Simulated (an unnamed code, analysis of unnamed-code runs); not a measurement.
# Zero-phonon line of the NV- centre in diamond (PBE), part 2 of 3

How near does this set-up come to the measured zero-phonon line? Subject: NV- centre in diamond. Set-up: PBE, 216-site cell, PBE lattice, 420 eV, k: the zone centre alone. The model is a cell of 216 host atoms with 1 site emptied and N put on another atom's site. The excitation energy is a difference of total energies with one electron moved up within one spin channel. A larger cell tests how far the defect's images disturb the number.

unnamed code; PBE, 216-site cell, PBE lattice, 420 eV, k: the zone centre alone.

So far, integral of the absolute spin density (μB): step 2 (relaxation, charge −1) 2.25.

### Step 3. Ground state

Both spins' levels are needed to pick the two between which the electron moves, so the ground state is solved with empty bands.

This step: plane-wave PAW DFT, PBE; single point of a defect supercell.

Contents of ground/input.yaml:

```yaml
crystal:
  lattice:
    - [10.71474527, 0.0, 0.0]
    - [0.0, 10.71474527, 0.0]
    - [0.0, 0.0, 10.71474527]
  atoms:
    - { symbol: C, position: [1.234e-06, 0.000130395, 0.166702083] }
    - { symbol: C, position: [-0.000162544, 0.166752714, 9.2813e-05] }
    - { symbol: C, position: [0.166623361, -3.3256e-05, 9.2779e-05] }
    - { symbol: C, position: [0.166780888, 0.166910302, 0.167025222] }
    - { symbol: C, position: [0.083397352, 0.083526194, 0.250132631] }
    - { symbol: C, position: [0.083318591, 0.250106164, 0.083607524] }
    - { symbol: C, position: [0.24997683, 0.083448122, 0.083607482] }
    - { symbol: C, position: [0.250343532, 0.250472116, 0.250556909] }
    - { symbol: C, position: [-3.3771e-05, 9.5646e-05, 0.500009977] }
    - { symbol: C, position: [7.13e-05, 0.166881548, 0.3333918] }
    - { symbol: C, position: [0.166752335, 0.000200355, 0.333391702] }
    - { symbol: C, position: [0.166082659, 0.166211238, 0.50032768] }
    - { symbol: C, position: [0.082968121, 0.083097353, 0.583419694] }
    - { symbol: C, position: [0.083430353, 0.250145906, 0.416930628] }
    - { symbol: C, position: [0.250016393, 0.083558678, 0.416929981] }
    - { symbol: C, position: [0.248628351, 0.248756581, 0.583830674] }
    - { symbol: C, position: [-0.000162824, -3.3388e-05, 0.833306439] }
    - { symbol: C, position: [-0.000404204, 0.166651545, 0.66673719] }
    - { symbol: C, position: [0.166522022, -0.000274526, 0.666737321] }
    - { symbol: C, position: [0.166365494, 0.166495161, 0.833564671] }
    - { symbol: C, position: [0.083143983, 0.083273556, 0.916786112] }
    - { symbol: C, position: [0.082762386, 0.249792293, 0.750267414] }
    - { symbol: C, position: [0.24966312, 0.082892292, 0.750266999] }
    - { symbol: C, position: [0.249662987, 0.249792399, 0.917167471] }
    - { symbol: C, position: [0.000171995, 0.333446587, 0.166885855] }
    - { symbol: C, position: [-3.4551e-05, 0.500049363, -3.5773e-05] }
    - { symbol: C, position: [0.166521787, 0.333321898, 0.000334551] }
    - { symbol: C, position: [0.166585946, 0.500205506, 0.166572776] }
    - { symbol: C, position: [0.083753312, 0.416900585, 0.250421457] }
    - { symbol: C, position: [0.08327531, 0.583341808, 0.08317876] }
[... 77 lines left out ...]
    - { symbol: "N", position: [0.408709555, 0.408827065, 0.591251393] }
[... 99 lines left out ...]
    - { symbol: C, position: [0.666606493, 0.666736498, 0.833098869] }
    - { symbol: C, position: [0.666690516, 0.83347163, 0.666462797] }
    - { symbol: C, position: [0.833342211, 0.666819908, 0.666462793] }
    - { symbol: C, position: [0.833260071, 0.833389543, 0.833162314] }
    - { symbol: C, position: [0.749958579, 0.750088191, 0.916517777] }
    - { symbol: C, position: [0.749859955, 0.916852152, 0.749863355] }
    - { symbol: C, position: [0.916722565, 0.749989458, 0.749863507] }
    - { symbol: C, position: [0.916572704, 0.916702151, 0.916595325] }
total_charge: -1
basis:
  ecutwfc: 420
  xc_grid: 2
hamiltonian:
  xc: pbe
kpoints:
  mp_grid: { grid: [1, 1, 1] }
magnetization:
  spin_polarized: true
  initial_magnetization: 2
  spin_locking: { lock_magnetization: hard }
scf:
  occupations: { method: fermi_dirac, width: 0.01 }
  max_iter: 120
  n_extra_bands: 20
  lower_state_search: "off"
output:
  forces: true
  eigenvalues: true
  eigenstates: { localisation: true }
checkpoint:
  read: "../relax.run"
  write: "../ground.run"
  compress: false
  write_wavefunctions: true
  write_every: 100000
```

Run with:

```console
$ dft run input.yaml --threads 4 --pin off --max-ram 7536MiB --backend cpu --events-out ev --progress --plain --runs-dir out
```

Numbers of over 12 decimals in the logs are rounded to 6 here.

Output:

```text
[...]
Warning: the atoms were moved onto the symmetric positions of the space group found under crystal.symmetry.tolerance 1.0e-5 (fractional; [...]
Warning: the band count 452 (scf.n_extra_bands) hosts the net moment |M| = 2.0000 μB (N_el = 862) but caps the reachable moment at 2·n_bands − N_el = 42.0000 μB, below the 647 bands that the automatic rule leaves for it — a moment growing past the seed, or [...]
Warning: checkpoint.read: the run can stay near the saved state's solution: 15 site(s) moved relative to the saved geometry (max |Δs| = 5.950e-6 fractional); [...]
[...]
Crystal: 215 atoms, lattice volume = 1230.115 Å³
Basis set: ecut = 420 eV, 23871 PW (Γ), exchange–correlation on 144×144×144 points (8 copies of the dense FFT grid, shifted against one another)
Bands: 452, of which v1, the nominal top of the filled ones, is band 431 counted from 1 (430 counted from 0)
Symmetry: 2 space group operations
[...]
Fermi energy:    15.599250 (↑ 16.131708, ↓ 15.274374) eV
[...]
--- Forces (eV/Å), atoms counted from 1 ---
  atom   1  C      0.00017091     0.00017091     0.00009463
  atom   2  C      0.00024415    -0.00008701    -0.00020072
  [... 83 atoms left out ...]
  atom  86  C     -0.00124066     0.00075901    -0.00212067
  [... 1 atom left out ...]
  atom  88  C      0.00386361    -0.00183288     0.00146758
  [... 16 atoms left out ...]
  atom 105  C     -0.00074132    -0.00074132    -0.00185176
  [... 2 atoms left out ...]
  atom 108  N     -0.00543702    -0.00543702    -0.00330921
  atom 109  C      0.00102692    -0.00016039    -0.00067964
  atom 110  C     -0.00016039     0.00102692    -0.00067964
  atom 111  C     -0.00061614    -0.00061614    -0.00012125
  [... 1 atom left out ...]
  atom 113  C      0.00493561    -0.00168087     0.00285437
  atom 114  C     -0.00168087     0.00493561     0.00285437
  [... 3 atoms left out ...]
  atom 118  C      0.00475265    -0.00095885     0.00049797
  [... 97 atoms left out ...]
  max |Σ_I F_I| component: 1.79e-5 eV/Å
--- Band table (eV) ---
[...]
[key lines of the parts left out:]
SCF converged after 3 iterations
Magnetization: 2.0000 μB (432.0000 up, 430.0000 down)
Free energy (F): -54034.303202 eV
```

Elapsed: 32 s, on 4 threads of AMD EPYC 7R13 (Zen 3), shared host; peak memory 3.4 GiB.

Reading the cycles: dr2 is the Hartree energy of the density residual (eV), the measure of convergence; HF is the Harris–Foulkes estimate of the energy, which meets the free energy F at convergence.

Numbers from this step:

* free energy: -54034.3032 eV
* total moment: 2 μB
* integral of the absolute spin density: 2.245 μB
* spin contamination: 0.008200

From eigenstates.tsv, first k-point; energies on the run's zero. The participation number counts the atoms that a state is spread over, of 215; bands count from 0.

```
spin  band  energy (eV)  occupation  participation  largest share on  share
down   424       11.832        1.00          131.5              C134   0.02
down   425       12.132        1.00            9.5              N108   0.30
down   426       13.003        1.00          175.0              C109   0.02
down   427       13.021        1.00          207.2              C109   0.01
down   428       13.021        1.00          207.2              C111   0.01
down   429       14.354        1.00           11.1              N108   0.20
down   430       16.202        0.00            5.9              C109   0.29
down   431       16.202        0.00            5.9              C111   0.38
down   432       17.272        0.00          196.0               C21   0.01
down   433       17.272        0.00          196.0               C17   0.01
down   434       17.296        0.00          192.5               C20   0.01
  up   426       12.894        1.00          130.6              N108   0.05
  up   427       12.983        1.00          197.1              C109   0.01
  up   428       12.983        1.00          197.1              C111   0.02
  up   429       13.845        1.00           10.6              N108   0.27
  up   430       14.996        1.00            5.7              C109   0.29
  up   431       14.996        1.00            5.7              C111   0.39
  up   432       17.268        0.00          196.5               C21   0.01
  up   433       17.268        0.00          196.5               C17   0.01
  up   434       17.286        0.00          192.5               C20   0.01
  up   435       17.321        0.00          186.0                C9   0.01
  up   436       17.321        0.00          186.0              C215   0.01
```

Under PBE at the zone centre alone, the highest filled state is spin up, spread over 6 of 215 atoms, and the lowest empty one, 1.21 eV above it, is spin down, spread over 6 of 215 atoms.

The largest moments in the atoms' spheres: C111 0.25, C109 0.25, C110 0.25, C189 0.02, C142 0.02, C157 0.02 μB.

### Step 4. Excited state at the ground state's structure

One electron is moved to the upper level and held there by its overlap; at the ground state's structure the energy difference is the vertical absorption.

This step: plane-wave PAW DFT, PBE; single point of a defect supercell.

excited/input.yaml, as its differences from ground/input.yaml of step 3:

```diff
@@ -60,4 +60,9 @@
 scf:
-  occupations: { method: fermi_dirac, width: 0.01 }
-  max_iter: 120
+  occupations:
+    method: fermi_dirac
+    width: 0.01
+    excite:
+      from: { channel: down, k: 0, band: v2, track: overlap }
+      to: { channel: down, k: 0, band: v1, track: overlap }
+  max_iter: 150
   n_extra_bands: 20
@@ -66,7 +71,5 @@
   forces: true
-  eigenvalues: true
-  eigenstates: { localisation: true }
 checkpoint:
-  read: "../relax.run"
-  write: "../ground.run"
+  read: "../ground.run"
+  write: "../excited.run"
   compress: false
```

Output:

```text
[...]
Crystal: 215 atoms, lattice volume = 1230.115 Å³
Basis set: ecut = 420 eV, 23871 PW (Γ), exchange–correlation on 144×144×144 points (8 copies of the dense FFT grid, shifted against one another)
Bands: 452, of which v1, the nominal top of the filled ones, is band 431 counted from 1 (430 counted from 0)
Symmetry: 2 space group operations
[...]
k-points: 1
Excitation: hole v2 ↓ at k 0, (0, 0, 0); particle v1 ↓ at k 0, (0, 0, 0); 1.000000e0 electrons a cell; the bands as a deck names them, k counted from 0 among the points solved; in brackets its point in fractional reciprocal coordinates
[...]
--- Forces (eV/Å), atoms counted from 1 ---
  atom   1  C      0.00472937     0.00472937    -0.00795259
  atom   2  C      0.00650495     0.00959642    -0.00627966
  [... 83 atoms left out ...]
  atom  86  C      0.02234778    -0.08691173    -0.03822920
  [... 1 atom left out ...]
  atom  88  C      0.05483421    -0.04007635    -0.00035665
  [... 16 atoms left out ...]
  atom 105  C      0.04886656     0.04886656    -0.50582058
  [... 2 atoms left out ...]
  atom 108  N      0.39671310     0.39671310    -0.27919962
  atom 109  C     -1.59163111     0.76947765     0.33234759
  atom 110  C      0.76947765    -1.59163111     0.33234759
  atom 111  C      0.24747891     0.24747891     1.11976322
  [... 1 atom left out ...]
  atom 113  C     -0.01065535     0.39697550    -0.05982992
  atom 114  C      0.39697550    -0.01065535    -0.05982992
  [... 3 atoms left out ...]
  atom 118  C     -0.01780281     0.00342908     0.06942101
  [... 97 atoms left out ...]
  max |Σ_I F_I| component: 2.20e-5 eV/Å
--- Band table (eV) ---
[...]
[key lines of the parts left out:]
Converged-ψ floor refinement (derivative, response, wavefunction or occupation consumer): ⟨swp⟩=2.0  Hψ=1861  notcnv=0
SCF converged after 11 iterations
Magnetization: 2.0000 μB (432.0000 up, 430.0000 down)
Free energy (F): -54032.379705 eV
Fermi energy:    15.955088 (↑ 16.479838, ↓ 14.618829) eV  (of the remaining states, beside the excitation)
```

Elapsed: 47 s, on 4 threads; peak memory 3.1 GiB; 3 min of CPU time.

Numbers from this step:

- free energy: -54032.3797 eV
- total moment: 2 μB
- integral of the absolute spin density: 2.228 μB
- spin contamination: 0.01068

For the integral of the absolute spin density, step 3 gave 2.25 μB; this run, with other occupations, gives 2.23 μB.

### Step 5. Relaxation in the excited state

The zero-phonon line joins two minima, so the atoms are relaxed with the electron held in the upper level.

This step: plane-wave PAW DFT, PBE; Delta-SCF with one electron moved between two levels, relaxation of all atoms.

excited_relax/input.yaml, as its differences from excited/input.yaml of step 4:

```diff
@@ -73,3 +73,3 @@
   read: "../ground.run"
-  write: "../excited.run"
+  write: "../excited_relax.run"
   compress: false
@@ -77 +77,5 @@
   write_every: 100000
+relax:
+  f_tol: 0.02
+  max_steps: 50
+  escape_saddle: false
```

Output:

```text
[...]
Crystal: 215 atoms, lattice volume = 1230.115 Å³
Basis set: ecut = 420 eV, 23871 PW (Γ), exchange–correlation on 144×144×144 points (8 copies of the dense FFT grid, shifted against one another)
Bands: 452, of which v1, the nominal top of the filled ones, is band 431 counted from 1 (430 counted from 0)
Symmetry: 2 space group operations
[...]
k-points: 1
[...]
SCF iter  11: F=-54032.379705 eV  HF=-54032.379705 eV  |F-HF|=4.29e-10  |Δ(HF+E_count)|=   9.51e-9  Δρ=2.91e-7 (↑2.91e-7 ↓2.71e-7)  dr2=2.82e-9  dr2_m=1.50e-10  M=2.000 μB ∫|m|=2.227 μB  ethr=4.52e-12  ⟨swp⟩=1.0  Hψ=2683  notcnv=0
[...]
SCF 1 converged in 11 iterations: F = -54032.379705 eV  dr2 = 2.82e-9
[...]
relax step   1: F+E_penalty+E_count = -54032.37970492 eV  Δ(F+E_penalty+E_count) = +0.000e0 eV  max|allowed force component| = 1.592e0 eV/Å  Δτ_max = 0.0000 Å  (11 SCF iters, accepted)
[...]
--- Relaxed structure (5 steps of the walk, 5 accepted, 0 SCFs on fresh bases) ---
  F+E_penalty+E_count = -54032.59506033 eV   max|allowed force component| = 3.818e-3 eV/Å
  atoms:
    - { symbol: C, position: [-5.432864793266429e-5, 7.508039857902638e-5, 0.166651] }
    - { symbol: C, position: [-3.701718012429807e-5, 0.166758, 3.36704129814338e-5] }
    [... 83 atoms left out ...]
    - { symbol: C, position: [0.417878, 0.251380, 0.417786] }
    [... 1 atom left out ...]
    - { symbol: C, position: [0.582672, 0.251037, 0.582280] }
    [... 16 atoms left out ...]
    - { symbol: C, position: [0.334505, 0.334635, 0.502375] }
    [... 2 atoms left out ...]
    - { symbol: N, position: [0.411833, 0.411962, 0.588401] }
    - { symbol: C, position: [0.407221, 0.592751, 0.410315] }
    - { symbol: C, position: [0.592621, 0.407350, 0.410315] }
    - { symbol: C, position: [0.591151, 0.591280, 0.591266] }
    [... 1 atom left out ...]
    - { symbol: C, position: [0.334100, 0.497660, 0.665497] }
    - { symbol: C, position: [0.497530, 0.334230, 0.665497] }
    [... 3 atoms left out ...]
    - { symbol: C, position: [0.582148, 0.417454, 0.748665] }
    [... 97 atoms left out ...]
[key lines of the parts left out:]
SCF converged after 6 iterations
Magnetization: 2.0000 μB (432.0000 up, 430.0000 down)
Free energy (F): -54032.595060 eV
```

The job ended after 3.2 min (4 threads; peak memory 3.3 GiB; 12 min of CPU time).

The steps of the relaxation:

```
step  energy less that of the first step (eV)  largest force component (eV/Å)
   1                                   0.0000                          1.5916
   2                                  -0.1901                          0.4073
   3                                  -0.2118                          0.1474
   4                                  -0.2152                          0.0219
   5                                  -0.2154                          0.0038
```

Forces are held to the 2 operations that the run works with; a distortion that breaks them can't arise in this run.

The atoms that moved most (Å):

```
atom      dx      dy      dz  length
C110   0.035  -0.061  -0.002   0.071
C109  -0.061   0.035  -0.002   0.071
N108   0.033   0.034  -0.031   0.056
C111   0.019   0.019   0.046   0.053
C176   0.021  -0.026  -0.011   0.035
C128  -0.026   0.021  -0.011   0.035
C105   0.012   0.012  -0.019   0.025
 C63  -0.019   0.016   0.003   0.025
```

Neighbours of the ideal centre at the end:

```
atom  distance (Å)
N108         1.637
C111         1.693
C110         1.701
C109         1.703
C107         2.507
C105         2.507
C106         2.508
C177         2.510
C114         2.510
C130         2.511
C113         2.511
C185         2.512
C138         2.513
C200         2.514
C176         2.533
C128         2.535
```

Read from the output:

```yaml
free_energy: -54032.5951 eV
total_moment: 2 μB
integral_of_the_absolute_spin_density: 2.239 μB
spin_contamination: 0.009804
```

The relaxation ends 1.0 meV an atom lower, with a largest force component of 0.0038 eV/Å.

(Part 2 of 3 ends here.)

[Logs are printed without paths, hosts, clocks, repeated set-up lines and the standing remarks that a program may print on its own settings, such as how far it seeks lower states.]

[Hosts, paths, dates, database ids (printed as entryN), source tags and the programs' standing remarks are cut or masked in the printed files.]

[For some hosts the program warned that the k-mesh of the response run may be too coarse for force constants and the static dielectric constant; such warnings are not shown here.]
